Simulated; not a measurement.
Method: DFT PBE, scalar-relativistic, plane waves, PAW. Settings: cutoff 420 eV, Γ-centred meshes spaced at most about 0.3 Å⁻¹, and about 0.25 Å⁻¹ or finer for metals (2π included), Gaussian smearing. Spin is collinear.

All energies are static (0 K, no zero-point motion).

Problem. Which of these relaxed structures of ScTiTe3 is the lowest in energy?
A.
(parallel moments up to 0.7 μB)
Space group R3m:H (No. 160). a = 4.017 Å, b = 4.017 Å, c = 31.142 Å, α = 90.00°, β = 90.00°, γ = 120.00°
| atom | site | symmetry | x | y | z |
| --- | --- | --- | --- | --- | --- |
| Sc | 3a | 3m | 0.3333 | 0.6667 | 0.2740 |
| Ti | 3a | 3m | 0.3333 | 0.6667 | 0.0588 |
| Te | 3a | 3m | 0.6667 | 0.3333 | 0.1089 |
| Te | 3a | 3m | 0.0000 | 0.0000 | 0.2220 |
| Te | 3a | 3m | 0.0000 | 0.0000 | 0.0030 |

B.
(parallel moments up to 0.4 μB)
Space group R-3:H (No. 148). a = 6.925 Å, b = 6.925 Å, c = 20.352 Å, α = 90.00°, β = 90.00°, γ = 120.00°
```tsv
atom	site	symmetry	x	y	z
Sc	3a	-3.	0.0000	0.0000	0.0000
Sc	3b	-3.	0.3333	0.6667	0.1667
Ti	6c	3.	0.6667	0.3333	0.1705
Te	18f	1	0.9887	0.6572	0.0842
```

C.
(parallel moments up to 0.7 μB)
Space group R-3:H (No. 148). a = 7.073 Å, b = 7.073 Å, c = 19.613 Å, α = 90.00°, β = 90.00°, γ = 120.00°
```tsv
atom	site	symmetry	x	y	z
Sc	6c	3.	0.3333	0.6667	0.0013
Ti	6c	3.	0.0000	0.0000	0.1688
Te	18f	1	0.3314	0.3277	0.0866
```

Solution. B. The next of these, C, lies 47 meV/atom higher. Counting Te atoms around Sc and Ti (those within 1.25 times the shortest such distance or 1.15 times the sum of covalent radii, 1.27 where that leaves under three): B has Sc 6, Ti 6; C has Sc 6, Ti 6; A has Sc 6, Ti 6. All come from invented guesses.

Weakly bound directions are ill-defined at this level, which has no dispersion term (R3m), and this can change margins and order among such cells. These runs have no spin–orbit coupling, which can matter for Te. Another magnetic order may lie lower. Cells relaxed within their symmetry can be saddle points. Some structure types and database cells were kept out of the candidates from the start, so a known form may be missing.
